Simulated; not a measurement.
Space group P-3m1 (No. 164). a = 3.233 Å, b = 3.233 Å, c = 13.167 Å, α = 90.00°, β = 90.00°, γ = 120.00°
```tsv
atom	site	symmetry	x	y	z
Hf	1a	-3m.	0.0000	0.0000	0.0000
Hf	2d	3m.	0.6667	0.3333	0.7883
Hf	2d	3m.	0.6667	0.3333	0.4013
H	2c	3m.	0.0000	0.0000	0.1515
```

Equation of state of this Hf5H2 structure (not necessarily the ground state), with shape and atoms relaxed at each volume where symmetry leaves them free. It has no gap at any of these volumes. Method: DFT PBE, scalar-relativistic, plane waves, PAW.

Settings: cutoff 420 eV, Γ-centred mesh 12×12×4 on the computed 7-atom cell, Gaussian smearing of 0.10 eV; no spin polarisation.

| V (Å³/atom) | E − E(largest V) (meV/atom) | P (GPa) |
| --- | --- | --- |
| 14.984 | 52.56 | 17.98 |
| 15.495 | 4.17 | 12.55 |
| 16.005 | -28.06 | 7.79 |
| 16.516 | -46.12 | 3.63 |
| 17.027 | -51.78 | 0.00 |
| 17.538 | -46.64 | -3.17 |
| 18.049 | -32.06 | -5.94 |
| 18.730 | 0.00 | -9.08 |

Question: Fit a third-order Birch–Murnaghan equation, E = E0 + (9V0B0/16)·[(x − 1)³B0' + (x − 1)²(6 − 4x)] with x = (V0/V)^(2/3), to E(V).

Answer: V0 = 17.03 Å³/atom, B0 = 113 GPa, B0' = 3.5.

Spin-orbit coupling is left out, which matters for the bands of heavy elements.

The cell was found from a proposed guess, not taken from experiment.

Run times: of two of the runs behind this (PBE cell relaxation; inputs of 7 atoms), the shorter needed 31 s of wall time and the longer 1.9 min, on one thread of Intel Xeon 6975P-C (Granite Rapids). Launch command: `dft run input.yaml --threads 1 --pin off --max-ram 2560MiB --backend cpu --events-out ev --progress --plain --runs-dir out`. The hosts were shared with other jobs. The program was a development build.
